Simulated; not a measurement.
Gaps and volumes of ordered Ga(P,As) (zincblende)

Small ordered supercells, each relaxed with r2SCAN in a PAW code; x is the share of As. They stand for particular orderings, not for the random alloy. The cells were built from prototypes, so some may not be known phases; spin polarisation is off.

Ga4AsP3 (I-42m, 8 atoms):
```
P Ga As
1.0
    -2.75198    2.75198    5.50289
     2.75198   -2.75198    5.50289
     2.75198    2.75198   -5.50289
P Ga As
3 4 1
Cartesian
  2.7520 0.0000 2.7514
  0.0000 0.0000 5.5029
  0.0000 2.7520 2.7514
  -1.3431 1.3431 6.9019
  1.4089 1.4089 -1.3990
  1.3431 -1.3431 6.9019
  1.3431 1.3431 4.1039
  0.0000 0.0000 0.0000
```

Ga3AsP2 (P3m1, 6 atoms):
```
P As Ga
1.0
     3.90596    0.00000    0.00000
    -1.95298    3.38266    0.00000
     0.00000    0.00000    9.56218
P As Ga
2 1 3
Direct
  0.00000 0.00000 0.00306
  0.33333 0.66667 0.33052
  0.66667 0.33333 0.66634
  0.33333 0.66667 0.08325
  0.66667 0.33333 0.41034
  0.00000 0.00000 0.75648
```

Ga2AsP (P-4m2, 4 atoms):
```
P Ga As
1.0
     3.93133    0.00000    0.00000
     0.00000    3.93133    0.00000
     0.00000    0.00000    5.55318
P Ga As
1 2 1
Direct
  0.00000 0.00000 0.00000
  0.00000 0.50000 0.75853
  0.50000 0.00000 0.24147
  0.50000 0.50000 0.50000
```

Ga4As3P (Amm2, 8 atoms):
```
P As Ga
1.0
     3.97033    0.00000    0.00000
     0.00000    3.96893    5.60824
     0.00000   -3.96893    5.60824
P As Ga
1 3 4
Direct
  0.00000 0.99996 0.99996
  0.50000 0.99975 0.50017
  0.50000 0.50017 0.99975
  0.00000 0.50019 0.50019
  0.50000 0.87948 0.87948
  0.00000 0.87781 0.36789
  0.00000 0.36789 0.87781
  0.50000 0.37475 0.37475
```

d is direct, i indirect.

| cell | x | volume (Å³/atom) | gap, PBE (eV) | gap, r2SCAN (eV) | gap, HSE06 (eV) |
| --- | --- | --- | --- | --- | --- |
| GaP (zincblende) | 0 | 20.24 | – | 1.84 i (Γ → Γ–X (0.85)) | 2.26 i (Γ → Γ–X (0.85)) |
| Ga4AsP3 (I-42m, 8 atoms) | 0.250 | 20.84 | 1.45 i (Γ → M) | 1.70 i (Γ → M) | 2.07 i (Γ → M) |
| Ga3AsP2 (P3m1, 6 atoms) | 0.333 | 21.06 | 1.22 d (Γ) | 1.63 i (Γ → A) | 2.06 i (Γ → A) |
| Ga2AsP (P-4m2, 4 atoms) | 0.500 | 21.46 | 1.08 d (Γ) | 1.56 i (Γ → M) | 1.91 i (Γ → M) |
| Ga4As3P (Amm2, 8 atoms) | 0.750 | 22.09 | 0.74 d (Γ) | 1.23 d (Γ) | 1.66 d (Γ) |
| GaAs (zincblende) | 1 | 22.74 | 0.47 d (Γ) | 0.96 d (Γ) | 1.36 d (Γ) |

Against the straight line between the end members the volume departs by -0.1 % (Ga4AsP3 (I-42m, 8 atoms)), -0.1 % (Ga3AsP2 (P3m1, 6 atoms)), -0.2 % (Ga2AsP (P-4m2, 4 atoms)), -0.1 % (Ga4As3P (Amm2, 8 atoms)).

The runs are scalar-relativistic, without spin-orbit coupling.

Where an edge lies off the special points, it is a point of the mesh or the k point where a search put PBE's edge or least direct gap, reused for the other functionals, whose own edges may lie a little apart.

The meshes of the hybrids are coarse, so their gaps aren't converged to the digits shown.

Cost: 32 timed runs behind this (inputs of 2 to 8 atoms) took 1.1 s to 2.6 min of wall time each (median 19 s), on 2 to 4 threads of various Arm Neoverse and Intel Xeon processors. Of these: PBE band structure (6 runs), 1.1 to 28 s each; r2SCAN single point (6 runs), 1.5 to 27 s each; r2SCAN relaxation (6 runs), 4.4 to 84 s each; PBE relaxation (6 runs), 3.4 to 65 s each; HSE06 single point (6 runs), 16 s to 2.6 min each. Launch command of the longest: `dft run input.yaml --threads 2 --pin off --max-ram 2211MiB --backend cpu --events-out ev --progress --plain --runs-dir out`. This isn't a like-for-like benchmark. The hosts were shared with other jobs. The program was a development build.
